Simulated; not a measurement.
Method: DFT PBE, scalar-relativistic, plane waves, PAW. All cells share a 420 eV cutoff and Γ-centred k meshes spaced at most about 0.3 Å⁻¹ (2π included). No spin polarisation.

Each guess is relaxed in cell and atoms at zero pressure, on a coarse mesh first where it starts far from rest and then on a converged one. The steps can't lower the symmetry of the start, but it can rise. Energies are static (0 K, no zero-point motion).

Two unrelaxed guesses for MgCdC4N4:

Guess 1.

```xyz
10
Lattice="6.0576 0.0000 0.0000 0.0000 6.0576 0.0000 0.0000 0.0000 6.0576" Properties=species:S:1:pos:R:3 pbc="T T T"
Mg    3.0288    3.0288    3.0288
Cd    0.0000    0.0000    0.0000
C     1.1553    1.1553    1.1553
C     1.1553    4.9023    4.9023
C     4.9023    1.1553    4.9023
C     4.9023    4.9023    1.1553
N     1.8308    1.8308    1.8308
N     1.8308    4.2268    4.2268
N     4.2268    1.8308    4.2268
N     4.2268    4.2268    1.8308
```

Guess 2.

```xyz
10
Lattice="3.5170 -3.7095 0.0000 3.5170 3.7095 0.0000 0.0000 0.0000 7.4190" Properties=species:S:1:pos:R:3 pbc="T T T"
Mg    3.5170    0.0000    3.7095
Cd    0.0000    0.0000    0.0000
C     3.5170    2.2945    6.0040
C     3.5170   -2.2945    1.4149
C     3.5170    2.2945    1.4149
C     3.5170   -2.2945    6.0040
N     3.5170    1.4672    5.1767
N     3.5170   -1.4672    2.2422
N     3.5170    1.4672    2.2422
N     3.5170   -1.4672    5.1767
```

Problem. Where do they end, and which end is lower?

Solution. Guess 1 ends lower, by 157 meV/atom. Guess 1: P-43m at 22.2 Å³/atom → P-43m at 24.8 Å³/atom; Guess 2: Cmmm at 19.4 Å³/atom → Cmmm at 24.6 Å³/atom. The shortest distance is 1.16 Å (C–N) in the end of guess 1 and 1.17 Å (C–N) in the end of guess 2. End of guess 1. Conventional cell: a = 6.281 Å. Mg is surrounded by 4 N at 2.05 Å; Cd is surrounded by 4 C at 2.23 Å; around C lie 1 N at 1.16 Å and 1 Cd at 2.23 Å; N is surrounded by 1 C at 1.16 Å and 1 Mg at 2.05 Å. End of guess 2. Conventional cell: a = 7.876 Å, b = 7.913 Å, c = 7.884 Å. Around Mg lie 4 N at 2.08 Å; Cd is surrounded by 4 C at 2.33 Å; C is surrounded by 1 N at 1.17 Å and 1 Cd at 2.33 Å; N has 1 C at 1.17 Å and 1 Mg at 2.08 Å.

Ends held by symmetry can be saddle points. Even the lowest of the cells shown lies +0.08 eV/atom against the elements. No dispersion correction is applied, so the spacing and binding between layers, chains or molecules are poorly described (Cmmm), and this can change margins and order among such cells. Some candidate types were left out of the draw beforehand, so a known form may be missing.
